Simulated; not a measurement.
All numbers below come from DFT PBE, scalar-relativistic, plane waves, PAW. Cutoff 420 eV, Γ-centred meshes of about 0.25 Å⁻¹ or finer for metals and 0.3 Å⁻¹ for insulators (2π included), Gaussian smearing. No spin polarisation.

Temperature and zero-point effects are left out.

Two relaxed structures of Cu3B:

1.

```xyz
8
Lattice="4.4782 0.0000 0.0000 -2.2391 3.8783 0.0000 0.0000 0.0000 5.0760" Properties=species:S:1:pos:R:3 pbc="T T T"
Cu    1.4771    0.0000    1.0829
Cu   -0.7385    1.2792    1.0829
Cu    1.5006    2.5991    1.0829
Cu   -1.5006    2.5991    3.9931
Cu    3.0012    0.0000    3.9931
Cu    0.7385    1.2792    3.9931
B     0.0000    2.5855    2.5380
B     2.2391    1.2928    2.5380
```

2.

```xyz
4
Lattice="2.5961 0.0000 0.0000 -1.2981 2.2483 0.0000 0.0000 0.0000 7.2635" Properties=species:S:1:pos:R:3 pbc="T T T"
Cu    1.2981    0.7494    3.6317
Cu    0.0000    1.4989    1.4995
Cu    0.0000    1.4989    5.7640
B     1.2981    0.7494    0.0000
```

Question: Which is lower in energy, and by how much?

Answer: Cell 2 is lower, by 30 meV/atom. Cell 1 has space group P-31m (No. 162), 11.0 Å³/atom and no gap on its mesh; cell 2 has Cu and B ordered on hcp sites, space group P-6m2 (No. 187), 10.6 Å³/atom and no gap. The denser one is the lower, and pressure would at first widen the difference. Even the lower one lies +0.29 eV/atom against the reference forms of the elements (uncorrected), so neither is stable at this level. In cell 1, Cu is surrounded by 2 B at 2.09 Å and 9 Cu at 2.56–2.65 Å; around B lie 6 Cu at 2.09 Å and 3 B at 2.59 Å. In cell 2, around Cu on a site of symmetry -6m2 lie 12 Cu at 2.60–2.61 Å; Cu on a site of symmetry 3m has 3 B at 2.12 Å and 9 Cu at 2.60–2.61 Å; around B lie 6 Cu at 2.12 Å and 6 B at 2.60 Å. Both come from trial cells of a structure search.

Cell 2 has imaginary phonons (to 84i cm⁻¹), so it is a saddle point at this level. Other cells relaxed within their symmetry can be saddle points.

Wall times, where recorded: PBE cell relaxation (2 runs, 4 to 8 atoms), 4.8 to 10 min each on one thread; PBE phonon run, 24 min on 3 threads. They ran on Intel Xeon at 2.5 GHz (Skylake/Cascade Lake). Launch command of the longest: `dft run input.yaml --threads 3 --pin off --max-ram 7680MiB --backend cpu --events-out ev --progress --plain --runs-dir out`. This isn't a like-for-like benchmark. The hosts were shared, so the times are rough. The program was a development build.
